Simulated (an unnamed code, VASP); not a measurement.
LaH2: VASP beside the unnamed code

```
La H
1.0
     0.00000    3.71916    3.71916
     3.71916    0.00000    3.71916
     3.71916    3.71916    0.00000
La H
2 4
Direct
  0.00000 0.00000 0.00000
  0.25000 0.25000 0.25000
  0.62500 0.62500 0.62500
  0.12500 0.62500 0.62500
  0.62500 0.62500 0.12500
  0.62500 0.12500 0.62500
```

The cell was built by a generator and needn't be a form met in nature.

Alike in both runs: task single point; functional r2SCAN; k mesh 4 × 4 × 4; occupations fermi-dirac, width 0.0608 eV; no spin polarisation.

|  | VASP | unnamed code |
| --- | --- | --- |
| version | VASP 6.6.1 | unnamed code |
| potentials or method | VASP PAW PBE potentials, release 64 (La, H) | PAW plane waves |
| plane-wave cutoff (eV) | 520 | 500 |
| valence electrons in the cell | 26 | 26 |

```tsv
	VASP	unnamed code	unnamed code less VASP
gap on the k mesh at the Fermi level (eV)	none	none	-
pressure (GPa)	-9.1	-9.0	+0.05
```

A gap of «none» marks a metal or a gap that the smearing closes.

Caveats: the k mesh is coarse (spacing up to 0.37 Å⁻¹), so the values aren't converged; the PAW data sets were made with another functional, which shifts forces and pressure a little (VASP). The runs have no spin-orbit coupling, so splittings on La are missing.

Cost of the runs:

- unnamed code: 5 s of wall time on 1 thread of an Intel Xeon 6975P-C (Granite Rapids), started by `dft run input.yaml --threads 1 --pin off --max-ram 2560MiB --backend cpu --events-out ev --progress --plain --runs-dir out`.

Each time is that of a single run on a host shared with other jobs, which can slow it. A time includes anything else that the run computed. The unnamed code was a development build.
